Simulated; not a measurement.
# YSe (PbO type): equation of state

One table from this session's results is given with a row withheld; the runs are named, their logs left out.

Method: DFT PBE, scalar-relativistic, plane waves, PAW.

2 further runs of the same task are left out: 1 that didn't finish, 1 set aside as unsound or not needed. Runs told in other sessions of the task aren't counted.

## The starting structure

Symmetry: P4/nmm, No. 129, tetragonal system. The conventional cell has a = 5.562 Å, b = 5.562 Å, c = 3.938 Å, α = 90.00°, β = 90.00°, γ = 90.00°. Y (site symmetry 4mm) is surrounded by 4 Se at 2.81 Å. Se (site symmetry -4m2) has 4 Y at 2.81 Å in its first shell of neighbours.

Structure file:

```xyz
4
Lattice="5.5616 0.0000 0.0000 0.0000 5.5616 0.0000 0.0000 0.0000 3.9375" Properties=species:S:1:pos:R:3 pbc="T T T"
Y     2.7808    0.0000    0.4262
Y     0.0000    2.7808    3.5113
Se    0.0000    0.0000    0.0000
Se    2.7808    2.7808    0.0000
```

An earlier run at PBE left this cell at 30.448 Å³/atom and -0.03 GPa (8×8×6 mesh).

Volume factors to run: 0.980, 1.020, 0.960, 1.040, 1.070, 1.100, 0.945.

Set-up of the first run:

input.yaml

```yaml
crystal:
  lattice:
    - [5.5242479978, 0.0, 0.0]
    - [0.0, 5.5242479978, 0.0]
    - [0.0, 0.0, 3.9110844302]
  atoms:
    - { symbol: "Y", position: [0.5, 0.0, 0.1082417293] }
    - { symbol: "Y", position: [0.0, 0.5, 0.8917582707] }
    - { symbol: Se, position: [0.0, 0.0, 0.0] }
    - { symbol: Se, position: [0.5, 0.5, 0.0] }
basis:
  ecutwfc: 420
  ecutrho_ratio: 4
kpoints:
  mp_grid: { grid: [8, 8, 6] }
hamiltonian:
  xc: pbe
scf:
  occupations: { method: gaussian, width: 0.05 }
output:
  forces: true
  stress: true
  eigenvalues: true
relax:
  f_tol: 0.01
  max_steps: 40
  cell: { stress_tol: 0.1, fix: [volume] }
```

Launch:

```console
$ dft run input.yaml --threads 2 --pin off --max-ram 2662MiB --backend cpu --events-out ev --progress --plain --runs-dir out
```

Steps of the session up to this table: Scaling the volume by 0.980; Scaling the volume by 1.020; At 0.960 of the relaxed volume; Volume × 1.040; At 1.070 of the relaxed volume; Scaling the volume by 1.100; At 0.945 of the relaxed volume.

One table of the session follows, with a row left open; its other results are not shown here.

It belongs to the step «Energy and pressure against volume». 

| volume (Å³/atom) | energy (meV/atom) | pressure (GPa) |
| --- | --- | --- |
| 28.773 | 3.76 | 0.69 |
| 29.230 | 1.99 | 0.49 |
| 29.839 | 0.62 | 0.19 |
| 30.448 | 0.00 | -0.03 |
| 31.057 | ? | ? |
| 31.666 | 3.31 | -0.84 |
| 32.579 | 9.59 | -1.32 |
| 33.493 | 18.08 | -1.67 |

Q: Estimate the row for volume (Å³/atom) = 31.057 from the others.

Worked estimate for «energy (meV/atom)». A straight line through the neighbours (30.448, 0.00) and (31.666, 3.31) gives 0.00 + (3.31 − 0.00) × (31.057 − 30.448) / (31.666 − 30.448) = 1.65; a parabola fitted to 4 rows on both sides gives 0.92.

**Answer.** energy (meV/atom): 0.84; pressure (GPa): -0.45. In «energy (meV/atom)» the line misses by +0.81 and the parabola by +0.08.

Wall-clock times with 4 atoms in the input, where recorded: PBE fixed-volume relaxation (7 runs), 23 to 36 s each; PBE single point, 42 s. They ran on 2 threads of Arm Neoverse V2. The times give a sense of scale, and aren't a controlled comparison. The hosts were shared, so the times are rough. The program was a development build.
